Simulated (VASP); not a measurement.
TiI2:

```
Ti I
1.0
     0.00000    3.66704    3.66704
     3.66704    0.00000    3.66704
     3.66704    3.66704    0.00000
Ti I
1 2
Direct
  0.00000 0.00000 0.00000
  0.25000 0.25000 0.25000
  0.75000 0.75000 0.75000
```

The cell comes from a database or a generator and needn't be the stable form of this composition.

```yaml
Program: VASP 6.6.1
Task: relaxation of cell and atoms
Functional: PBE
Dispersion: TS-HI
Potentials_or_basis: VASP PAW PBE potentials, release 64 (Ti_sv, I)
Cutoff: 600 eV
k_mesh: 6 × 6 × 6
Occupations: fermi-dirac, width 0.05 eV
Spin: no spin polarisation
```

At the start: pressure -4.2 GPa; volume 32.87 Å³/atom.

**Question.** Where does the relaxation end?

**Answer.** Over 5 steps the energy falls by 67.6 meV/atom and the volume is 28.64 Å³/atom (-12.9 %); space group Fm-3m (No. 225, to 0.05 Å).

The path:
| step | energy change (eV) | largest force (eV/Å) | pressure (GPa) | volume (Å³) |
| --- | --- | --- | --- | --- |
| 1 | 0.0000 | 0.0000 | -4.24 | 98.62 |
| 2 | -0.2012 | 0.0000 | -0.40 | 86.72 |
| 3 | -0.2027 | 0.0000 | -0.07 | 86.02 |
| 4 | -0.2029 | 0.0000 | 0.06 | 85.78 |
| 5 | -0.2029 | 0.0000 | 0.00 | 85.91 |

Final structure:
```
Ti I
1.0
     0.00000    3.50221    3.50221
     3.50221    0.00000    3.50221
     3.50221    3.50221    0.00000
Ti I
1 2
Direct
  0.00000 0.00000 0.00000
  0.25000 0.25000 0.25000
  0.75000 0.75000 0.75000
```

Caveat: pairwise dispersion overbinds metals, which lowers pressure and volume.

Time and hardware: the VASP run behind this (3 atoms in its input) took 2.9 min (wall time) on one MPI rank of Intel Xeon 6975P-C (Granite Rapids). The command was `mpirun -np 1 vasp_std > vasp.out`. The host was shared, so the time is rough.
